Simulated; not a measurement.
# ZrH2 (fluorite): a single-point run

The task is a single-point run on ZrH2 (fluorite). The structure is shown as the input types it.

Computed with an electronic-structure code (DFT PBE, scalar-relativistic, plane waves, PAW, unless a step's input says otherwise).

## 1. The structure to begin with

It takes space group Fm-3m (No. 225, cubic). Conventional cell: a = 3.847 Å, b = 3.847 Å, c = 3.847 Å, α = 90.00°, β = 90.00°, γ = 90.00°. Zr (site symmetry m-3m) is surrounded by 8 H at 1.67 Å. H (site symmetry -43m) is surrounded by 4 Zr at 1.67 Å.

As a file:

```
CELL_PARAMETERS angstrom
0.00000 1.92340 1.92340
1.92340 0.00000 1.92340
1.92340 1.92340 0.00000
ATOMIC_POSITIONS crystal
Zr 0.00000 0.00000 0.00000
H 0.25000 0.25000 0.25000
H 0.75000 0.75000 0.75000
```

## 2. Input and run

input.yaml reads:

```yaml
crystal:
  lattice:
    - [0.0, 1.92340473, 1.92340473]
    - [1.92340473, 0.0, 1.92340473]
    - [1.92340473, 1.92340473, 0.0]
  atoms:
    - { symbol: Zr, position: [0.0, 0.0, 0.0] }
    - { symbol: H, position: [0.25, 0.25, 0.25] }
    - { symbol: H, position: [0.75, 0.75, 0.75] }
basis:
  ecutwfc: 420
  ecutrho_ratio: 4
kpoints:
  mp_grid: { grid: [12, 12, 12] }
hamiltonian:
  xc: pbe
scf:
  occupations: { method: gaussian, width: 0.05 }
  max_iter: 60
output:
  forces: true
  stress: true
```

Launch:

```console
$ dft run input.yaml --threads 2 --pin off --max-ram 2662MiB --backend cpu --events-out ev --progress --plain --runs-dir out
```

Q: Will this input give a usable result? If not, why, and what should change?

The run converged and reported no error. It gives a pressure of 325 GPa, which is large; a structure far from rest gives such values too, whatever the setting.

All distances are much too short, so cores begin to overlap. The shortest distance in the input is 1.67 Å, between atoms 1 (Zr) and 2 (H).

The cure: use the intended lattice or bond lengths.

Of two timed runs behind this (inputs of 3 atoms), the shorter took 0.61 s of wall time and the longer 0.78 s, on 2 threads of Arm Neoverse V1. Of these: PBE single point, 0.78 s. The hosts were shared, so the times are rough. The program was a development build.
